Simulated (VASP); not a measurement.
Set up this calculation in VASP 6.6.1, as the native input.

| Quantity | Value |
| --- | --- |
| Task | single point |
| Functional | PBEsol |
| Potentials or basis | VASP PAW PBE potentials, release 64 (Cl) |
| Cutoff | 520 eV |
| k mesh | 1 × 1 × 1 |
| Occupations | gaussian, width 0.5 eV |
| Spin | no spin polarisation |
| Further INCAR settings | ALGO = Normal; EDIFF = 1e-07; NBANDS = 14 |

The structure of Cl2 lies in POSCAR:

```
Cl
1.0
   10.0000000000      0.0000000000      0.0000000000
    0.0000000000     10.5000000000      0.0000000000
    0.0000000000      0.0000000000     11.0000000000
Cl
2
Direct
    0.5000000000      0.5000000000      0.4099900000
    0.5000000000      0.5000000000      0.5900100000
```

The input as run:

INCAR

```
ALGO = Normal
EDIFF = 1E-7
ENCUT = 520
GGA = PS
ISIF = 2
ISMEAR = 0
LASPH = T
LCHARG = F
LREAL = F
LWAVE = F
NBANDS = 14
NELM = 100
PREC = Accurate
SIGMA = 0.5
```

KPOINTS

```
k-points
0
Gamma
  1 1 1
```

Potentials or basis: VASP PAW PBE potentials, release 64 (Cl).

The run is started by

```console
$ cat potpaw_PBE.64/Cl/POTCAR > POTCAR
$ mpirun -np 1 vasp_std > vasp.out
```

Results of the run:

```json
{"Gap between the frontier levels": "3.12 eV"}
```

It took 79 s on 1 thread of Intel(R) Xeon(R) Platinum 8559C (Emerald Rapids), with other jobs on the host, peak memory 0.88 GiB.
